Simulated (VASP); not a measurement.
**Ni: single point with PBE**

Crystal: Ni.

```
CELL_PARAMETERS angstrom
1.27901 2.21531 0.00000
-1.27901 2.21531 0.00000
0.00000 0.00000 4.00548
ATOMIC_POSITIONS crystal
Ni 0.33333 0.33334 0.25000
Ni 0.66666 0.66667 0.75000
```

The cell was built by a generator and needn't be a form met in nature.

```yaml
Program: VASP 6.6.1
Task: single point
Functional: PBE
Potentials_or_basis: VASP PAW PBE potentials, release 64 (Ni)
Cutoff: 520 eV
k_mesh: 8 × 8 × 5
Occupations: fermi-dirac, width 0.1 eV
Spin: no spin polarisation
```

```yaml
Pressure: -6.7 GPa
Band_gap_on_the_k_mesh: none (metal or under the smearing width)
```

Stress tensor (GPa, compression positive):
```
-9.08  0.00  0.00
 0.00 -9.08  0.00
 0.00  0.00 -1.86
```

Levels at points of the mesh, in eV from the Fermi level:
| k point | band 8 | band 9 | band 10 | band 11 | band 12 | band 13 |
| --- | --- | --- | --- | --- | --- | --- |
| (0.00, 0.00, 0.00) | -1.23 | -1.23 | -0.18 | -0.18 | 0.33 | 6.34 |
| (0.50, 0.00, 0.00) | -0.13 | 0.02 | 0.06 | 1.41 | 3.08 | 9.51 |
| (0.50, 0.50, 0.00) | -0.13 | 0.02 | 0.06 | 1.41 | 3.08 | 9.51 |

Wall time 19 s on 1 thread of AMD EPYC 7R13 Processor (Zen 3) (shared host), peak memory 0.11 GiB.

Caveat: the run has no spin polarisation. Spin polarisation is off, so any magnetic state and its effect on volume and gap are missing.
